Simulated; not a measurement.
# What strain does to CaF₂ (fluorite)

CaF₂ built on the fluorite prototype, relaxed with r2SCAN in a PAW code. Space group Fm-3m (No. 225), cubic; a = 5.439 Å in the conventional setting, 13.41 Å³ an atom. Ca is surrounded by 8 F at 2.36 Å; F is surrounded by 4 Ca at 2.36 Å.

The axes x, y and z are those of this cell:
```
CELL_PARAMETERS angstrom
0.00000 2.71959 2.71959
2.71959 0.00000 2.71959
2.71959 2.71959 0.00000
ATOMIC_POSITIONS crystal
Ca 0.00000 0.00000 0.00000
F 0.25000 0.25000 0.25000
F 0.75000 0.75000 0.75000
```

Unstrained: PBE gives an indirect gap of 7.376 eV, from X to Γ; the least direct gap is 7.633 eV at Γ. r2SCAN gives an indirect gap of 8.032 eV, from X to Γ; the least direct gap is 8.293 eV at Γ. With HSE06 the valence top lies at X and the conduction bottom at Γ, 9.449 eV higher; the smallest vertical gap, at Γ, is 9.719 eV. Meshes: PBE 8×8×8, r2SCAN 8×8×8, HSE06 6×6×6. Strains are changes of length per length. After each strain the atoms were relaxed again with r2SCAN within the symmetry that the strain leaves, so tilts or polar shifts that break it weren't tested; points keep the names that they have in the unstrained zone. (Simulation; spin polarisation is off.)

Changes of the least gap in eV (an overlap counts as a negative gap):
```csv
strain,volume change (%),space group,PBE,r2SCAN,HSE06,"energy rise, r2SCAN (meV/atom)"
"epitaxial +5.0 % in the xy plane, free normal strain -2.43 %",+7.6,I4/mmm,-0.804,-0.810,-0.827,37.1
uniaxial -5.0 % along x,-5.0,I4/mmm,+0.033,+0.026,+0.058,19.4
isotropic -4.0 % on every length,-11.5,Fm-3m,+0.772,+0.771,+0.822,62.3
"epitaxial +2.0 % in the xy plane, free normal strain -1.05 %",+2.9,I4/mmm,-0.308,-0.309,-0.316,6.2
isotropic -1.0 % on every length,-3.0,Fm-3m,+0.184,+0.183,+0.196,3.5
```

Epitaxial +5.0 % in the xy plane, free normal strain -2.43 %. HSE06: the gap goes from 9.449 to 8.622 eV (-0.827 eV); the X points, equivalent before, split by 251 meV, and the valence top lies at those like (1/2, 1/2, 0). Stress change with r2SCAN, compression positive: xx -8.29, yy -8.29, zz +0.04 GPa.

Uniaxial -5.0 % along x, other directions held. HSE06: the gap goes from 9.449 to 9.507 eV (+0.058 eV); the X points, equivalent before, split by 308 meV, and the valence top lies at those like (0, 1/2, 1/2). Stress change with r2SCAN, compression positive: xx +9.64, yy +2.93, zz +2.93 GPa.

Isotropic -4.0 % on every length. HSE06: the gap goes from 9.449 to 10.271 eV (+0.822 eV). Stress change with r2SCAN, compression positive: xx +14.45, yy +14.45, zz +14.45 GPa. For HSE06, dE_g/d ln V = -6.7 eV over this step.

Epitaxial +2.0 % in the xy plane, free normal strain -1.05 %. HSE06: the gap goes from 9.449 to 9.133 eV (-0.316 eV); the X points, equivalent before, split by 164 meV, and the valence top lies at those like (1/2, 1/2, 0). Stress change with r2SCAN, compression positive: xx -3.64, yy -3.64, zz -0.02 GPa.

Isotropic -1.0 % on every length. HSE06: the gap goes from 9.449 to 9.645 eV (+0.196 eV). Stress change with r2SCAN, compression positive: xx +2.89, yy +2.89, zz +2.89 GPa. For HSE06, dE_g/d ln V = -6.5 eV over this step.

The meshes of the hybrids are coarse, so their gaps aren't converged to the digits shown.

Wall times with 3 atoms in the input: PBE single point (6 runs), 0.75 to 1.4 s each; r2SCAN single point (6 runs), 1.6 to 3 s each; HSE06 single point (6 runs), 22 to 44 s each. They ran on 2 threads of Arm Neoverse V2. Launch command: `dft run input.yaml --threads 2 --pin off --max-ram 2211MiB --backend cpu --events-out ev --progress --plain --runs-dir out`. Each time covers all that its run computed. The hosts were shared with other jobs. The program was a development build.
